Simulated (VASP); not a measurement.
**Input and output of a VASP r²SCAN single-point calculation on TlBr (strained rocksalt)**

INCAR

```
PREC = Accurate
IBRION = -1
LREAL = .FALSE.
NBANDS = 17
ALGO = Normal
ENCUT = 520
LWAVE = .FALSE.
NSW = 0
SIGMA = 0.01
METAGGA = R2SCAN
ISMEAR = 0
LCHARG = .FALSE.
ISIF = 2
NELM = 120
LASPH = .TRUE.
EDIFF = 1E-7
```

KPOINTS

```
KPOINTS created by Atomic Simulation Environment
0
Gamma
6 6 6
0 0 0
```

KPOINTS_OPT

```
special points
7
Reciprocal
0.0000000000 0.0000000000 0.0000000000 1
0.5000000000 0.0000000000 0.5000000000 1
0.6250000000 0.2500000000 0.6250000000 1
0.3750000000 0.3750000000 0.7500000000 1
0.5000000000 0.5000000000 0.5000000000 1
0.5000000000 0.2500000000 0.7500000000 1
0.0000000000 0.0000000000 0.5000000000 1
```

POSCAR

```
Tl Br
 1.0000000000000000
     0.0000000000000000    3.2381606304999999    3.3768659229000000
     3.2381606304999999    0.0000000000000000    3.3768659229000000
     3.2381606304999999    3.2381606304999999    0.0000000000000000
 Tl  Br
   1   1
Cartesian
  0.0000000000000000  0.0000000000000000  0.0000000000000000
  3.2381606304999999  3.2381606304999999  3.3768659229000000
```

VASP ran with the recommended PBE PAW datasets (20 valence electrons in the cell).

Command

```
mpirun -np 1 vasp_std
```

OSZICAR

```
N       E                     dE             d eps       ncg     rms          rms(c)
DAV:   1     0.332854396095E+02    0.33285E+02   -0.98174E+03  1036   0.104E+03
DAV:   2    -0.694626507935E+02   -0.10275E+03   -0.10025E+03  1281   0.223E+02
DAV:   3    -0.736605623693E+02   -0.41979E+01   -0.41885E+01  1171   0.391E+01
DAV:   4    -0.736901040958E+02   -0.29542E-01   -0.29538E-01  1393   0.377E+00
DAV:   5    -0.736904294543E+02   -0.32536E-03   -0.32535E-03  1250   0.385E-01    0.279E+00
DAV:   6    -0.683857312918E+02    0.53047E+01   -0.15844E+00  1091   0.105E+01    0.296E+00
DAV:   7    -0.683480043784E+02    0.37727E-01   -0.14151E-01  1323   0.202E+00    0.159E+00
DAV:   8    -0.683515975953E+02   -0.35932E-02   -0.32187E-02  1116   0.121E+00    0.508E-01
DAV:   9    -0.683557827628E+02   -0.41852E-02   -0.66229E-03  1119   0.587E-01    0.153E-01
DAV:  10    -0.683559643538E+02   -0.18159E-03   -0.58610E-04  1289   0.159E-01    0.436E-02
DAV:  11    -0.683560460037E+02   -0.81650E-04   -0.11176E-04  1192   0.776E-02    0.154E-02
DAV:  12    -0.683560452189E+02    0.78487E-06   -0.96593E-06  1287   0.181E-02    0.367E-03
DAV:  13    -0.683560452297E+02   -0.10842E-07   -0.49445E-07  1278   0.485E-03
   1 F= -.68356045E+02 E0= -.68356045E+02  d E =-.511661E-34
       N       E                     dE             ncg
DAV:   1     0.865840291535E+03   -0.38690E+04      254
DAV:   2     0.195761273701E+03   -0.67008E+03      294
DAV:   3     0.171060364695E+03   -0.24701E+02      305
DAV:   4     0.170933805527E+03   -0.12656E+00      323
DAV:   5     0.170932394405E+03   -0.14111E-02      290
DAV:   6     0.170932360061E+03   -0.34343E-04      321
DAV:   7     0.170932359045E+03   -0.10163E-05      283
DAV:   8     0.170932359018E+03   -0.26674E-07      264
```

From OUTCAR

```
k-points           NKPTS =     30   k-points in BZ     NKDIM =     30   number of bands    NBANDS=     17

   NELECT =      20.0000    total number of electrons

   dimension x,y,z NGX =    36 NGY =   36 NGZ =   36
   dimension x,y,z NGXF=    72 NGYF=   72 NGZF=   72

  energy-cutoff  :      520.00
  volume of cell :       70.82
      direct lattice vectors                 reciprocal lattice vectors
     0.000000000  3.238160630  3.376865923    -0.154408646  0.154408646  0.148066287
     3.238160630  0.000000000  3.376865923     0.154408646 -0.154408646  0.148066287
     3.238160630  3.238160630  0.000000000     0.154408646  0.154408646 -0.148066287

 k-points in reciprocal lattice and weights: KPOINTS created by Atomic Simulation Env
   0.00000000  0.00000000  0.00000000       0.005
   0.16666667  0.00000000  0.00000000       0.037
   0.33333333  0.00000000  0.00000000       0.037
   0.50000000  0.00000000  0.00000000       0.019
   0.16666667  0.16666667  0.00000000       0.009
   0.33333333  0.16666667  0.00000000       0.037
   0.50000000  0.16666667  0.00000000       0.037
  -0.33333333  0.16666667  0.00000000       0.037
   ...

 E-fermi :   1.6915

 k-point     1 :       0.0000    0.0000    0.0000
  band No.  band energies     occupation
      1     -13.0730      2.00000
      2      -8.8678      2.00000
      3      -8.8678      2.00000
      4      -8.8641      2.00000
      5      -8.8577      2.00000
      6      -8.8414      2.00000
      7      -2.6520      2.00000
      8      -0.4495      2.00000
      9      -0.4495      2.00000
     10      -0.3030      2.00000
     11       7.9209      0.00000
     12       8.5205      0.00000
     13       8.5205      0.00000
     14       9.9575      0.00000
     15      10.1459      0.00000
     16      10.1459      0.00000
     17      10.6066      0.00000

 k-point     2 :       0.1667    0.0000    0.0000
  band No.  band energies     occupation
      1     -13.0270      2.00000
      2      -8.8702      2.00000
      3      -8.8664      2.00000
      4      -8.8647      2.00000
      5      -8.8530      2.00000
      6      -8.8490      2.00000
      7      -3.0921      2.00000
      8      -0.3892      2.00000
      9      -0.3238      2.00000
     10       0.1452      2.00000
     11       6.5277      0.00000
     12       7.3818      0.00000
     13       7.6616      0.00000
     14       9.7640      0.00000
     15      10.5714      0.00000
     16      10.6363      0.00000
     17      12.2351      0.00000

 k-point     3 :       0.3333    0.0000    0.0000
  band No.  band energies     occupation
      1     -12.9319      2.00000
      2      -8.8890      2.00000
      3      -8.8817      2.00000
      4      -8.8689      2.00000
      5      -8.8407      2.00000
      6      -8.8332      2.00000
      7      -3.7038      2.00000
      8      -0.2739      2.00000
      9      -0.2590      2.00000
     10       1.0747      2.00000
     11       4.7218      0.00000
     12       6.3321      0.00000
     13       6.5696      0.00000
     14      10.0836      0.00000
     15      11.8012      0.00000
     16      11.8556      0.00000
     17      13.9139      0.00000

 k-point     4 :       0.5000    0.0000    0.0000
  band No.  band energies     occupation
      1     -12.8827      2.00000
      2      -8.8989      2.00000
      3      -8.8932      2.00000
      4      -8.8707      2.00000
      5      -8.8336      2.00000
      6      -8.8231      2.00000
      7      -3.9488      2.00000
      8      -0.2484      2.00000
      9      -0.1882      2.00000
     10       1.6080      2.00000
     11       3.8980      0.00000
     12       5.9356      0.00000
     13       6.1414      0.00000
     14      10.8449      0.00000
     15      12.8424      0.00000
     16      13.0429      0.00000
     17      13.3136      0.00000

 k-point     5 :       0.1667    0.1667    0.0000
  band No.  band energies     occupation
      1     -13.0260      2.00000
      2      -8.8687      2.00000
      3      -8.8599      2.00000
      4      -8.8575      2.00000
      5      -8.8575      2.00000
      6      -8.8372      2.00000
      7      -2.9728      2.00000
      8      -0.5702      2.00000
      9      -0.5702      2.00000
     10       0.2459      2.00000
     11       5.8625      0.00000
     12       8.1090      0.00000
     13       8.1090      0.00000
     14       8.9006      0.00000
     15      11.5203      0.00000
     16      11.5203      0.00000
     17      12.0404      0.00000

 k-point     6 :       0.3333    0.1667    0.0000
  band No.  band energies     occupation
      1     -12.9602      2.00000
      2      -8.8685      2.00000
      3      -8.8611      2.00000
      4      -8.8577      2.00000
      5      -8.8398      2.00000
      6      -8.8340      2.00000
      7      -3.3438      2.00000
      8      -0.5777      2.00000
      9      -0.5466      2.00000
     10       0.4797      2.00000
     11       5.1876      0.00000
     12       7.0184      0.00000
     13       7.4634      0.00000
     14       9.3169      0.00000
     15      11.8448      0.00000
     16      12.5366      0.00000
     17      13.7693      0.00000

 k-point     7 :       0.5000    0.1667    0.0000
  band No.  band energies     occupation
      1     -12.8933      2.00000
      2      -8.8764      2.00000
      3      -8.8715      2.00000
      4      -8.8623      2.00000
      5      -8.8312      2.00000
      6      -8.8235      2.00000
      7      -3.7079      2.00000
      8      -0.6768      2.00000
      9      -0.4014      2.00000
     10       0.9534      2.00000
     11       4.7123      0.00000
     12       6.3472      0.00000
     13       6.6289      0.00000
     14      10.4348      0.00000
     15      12.3807      0.00000
     16      13.3077      0.00000
     17      13.3093      0.00000

 k-point     8 :      -0.3333    0.1667    0.0000
  band No.  band energies     occupation
      1     -12.8940      2.00000
      2      -8.8853      2.00000
      3      -8.8782      2.00000
      4      -8.8656      2.00000
      5      -8.8410      2.00000
      6      -8.8195      2.00000
      7      -3.7562      2.00000
      8      -0.7702      2.00000
      9      -0.2042      2.00000
     10       1.2965      2.00000
     11       4.5380      0.00000
     12       6.2987      0.00000
     13       6.4262      0.00000
     14      10.8943      0.00000
     15      11.8244      0.00000
     16      12.6890      0.00000
     17      13.4563      0.00000

 k-point     9 :      -0.1667    0.1667    0.0000
  band No.  band energies     occupation
      1     -12.9619      2.00000
      2      -8.8764      2.00000
      3      -8.8739      2.00000
      4      -8.8698      2.00000
      5      -8.8556      2.00000
      6      -8.8328      2.00000
      7      -3.4896      2.00000
      8      -0.5910      2.00000
      9      -0.2002      2.00000
     10       0.8646      2.00000
     11       5.4125      0.00000
     12       6.7245      0.00000
     13       6.8607      0.00000
     14      10.4323      0.00000
     15      10.7751      0.00000
     16      11.4586      0.00000
     17      12.3618      0.00000

 k-point    10 :       0.3333    0.3333    0.0000
  band No.  band energies     occupation
      1     -12.9510      2.00000
      2      -8.8779      2.00000
      3      -8.8355      2.00000
      4      -8.8355      2.00000
      5      -8.8290      2.00000
      6      -8.8042      2.00000
      7      -2.9914      2.00000
      8      -0.8182      2.00000
      9      -0.8182      2.00000
     10      -0.4535      2.00000
     11       5.8833      0.00000
     12       7.9647      0.00000
     13       8.0715      0.00000
     14       8.0715      0.00000
     15      13.1540      0.00000
     16      13.6082      0.00000
     17      13.9305      0.00000

 k-point    11 :       0.5000    0.3333    0.0000
  band No.  band energies     occupation
      1     -12.9140      2.00000
      2      -8.8736      2.00000
      3      -8.8421      2.00000
      4      -8.8344      2.00000
      5      -8.8263      2.00000
      6      -8.7772      2.00000
      7      -3.0432      2.00000
      8      -1.3623      2.00000
      9      -0.7760      2.00000
     10      -0.2363      2.00000
     11       6.2914      0.00000
     12       6.9705      0.00000
     13       7.6527      0.00000
     14       8.9302      0.00000
     15      13.8750      0.00000
     16      14.1107      0.00000
     17      14.1166      0.00000

 ...

  Total        0.8454594      0.8454594     -0.0100712      0.0000000      0.0000000      0.0000000
  in kB       19.1276995     19.1276995     -0.2278505      0.0000000      0.0000000      0.0000000
  external PRESSURE =      12.6758495 kB  Pullay stress =       0.0000000 kB

 POSITION                                       TOTAL-FORCE (eV/Angst)
 -----------------------------------------------------------------------------------
      0.00000      0.00000      0.00000         0.000000     -0.000000     -0.000000
      3.23816      3.23816      3.37687        -0.000000      0.000000      0.000000
 -----------------------------------------------------------------------------------
    total drift:                                0.000000      0.000000      0.000000

  FREE ENERGIE OF THE ION-ELECTRON SYSTEM (eV)
  ---------------------------------------------------
  free  energy   TOTEN  =       -68.3560452297 eV

  energy  without entropy=      -68.3560452297  energy(sigma->0) =      -68.35604523
```

The gap between bands v and c is 2.29 eV, the least direct gap is 2.29 eV and the pressure is 1.3 GPa.

Band v is the last that the valence electrons fill when counted band by band, and c is the next.

The run took about 2 min on one core of a shared host (Intel Xeon Platinum 8488C) and held 0.23 GiB at most.
